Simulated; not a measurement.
The computed numbers are results of PBE+U (U_eff = 6 eV on X's open shell), scalar-relativistic (collinear spin) in a plane-wave PAW code at 420 eV, 8×8×4 k-mesh, Gaussian smearing of 0.05 eV. The datasets are the program's generated set soft_2.

A compound XTe has these computed properties.

| Item | Value |
| --- | --- |
| Space group | Fm-3m (No. 225) |
| Conventional cell | a = 6.238 Å, b = 6.238 Å, c = 6.238 Å, α = 90.00°, β = 90.00°, γ = 90.00° |
| Volume | 30.34 Å³/atom |
| Band gap | zero (metallic) |
| Density of states at the Fermi level | 0.51 states/(eV·atom) |
| Magnetic state | antiferromagnetic |
| Site spin moments | X 7.22, -7.22 μB |
| Spin moment of the cell | 0.00 μB |
| Bader charges | X 1.42; Te -1.42 e |
| f electrons (orthogonalised atomic orbitals) | X 7.03 |
| Bulk modulus (Birch–Murnaghan) | 59 GPa |
| Pressure derivative B0′ | 4.4 |

Sites: X on 4b, Te on 4a.

Which element is X?
A. Dy
B. Tb
C. Sm
D. Gd

D. X is Gd, so the compound is GdTe.

The cell was built from a prototype; rock salt is the usual structure of such lanthanide and actinide compounds.

For elements this heavy, spin–orbit coupling would shift levels and gaps; it isn't included here. The run wasn't fully tested for a lower electronic state. Site moments are of spin, integrated over atomic spheres.

Time and hardware: 8 of the runs behind this (inputs of 4 atoms) took 28 to 96 s of wall time each (median 32 s), on 2 threads of Arm Neoverse V1. Launch command: `dft run input.yaml --threads 2 --pin off --max-ram 2662MiB --backend cpu --events-out ev --progress --plain --runs-dir out`. The hosts were shared with other jobs. The program was a development build.
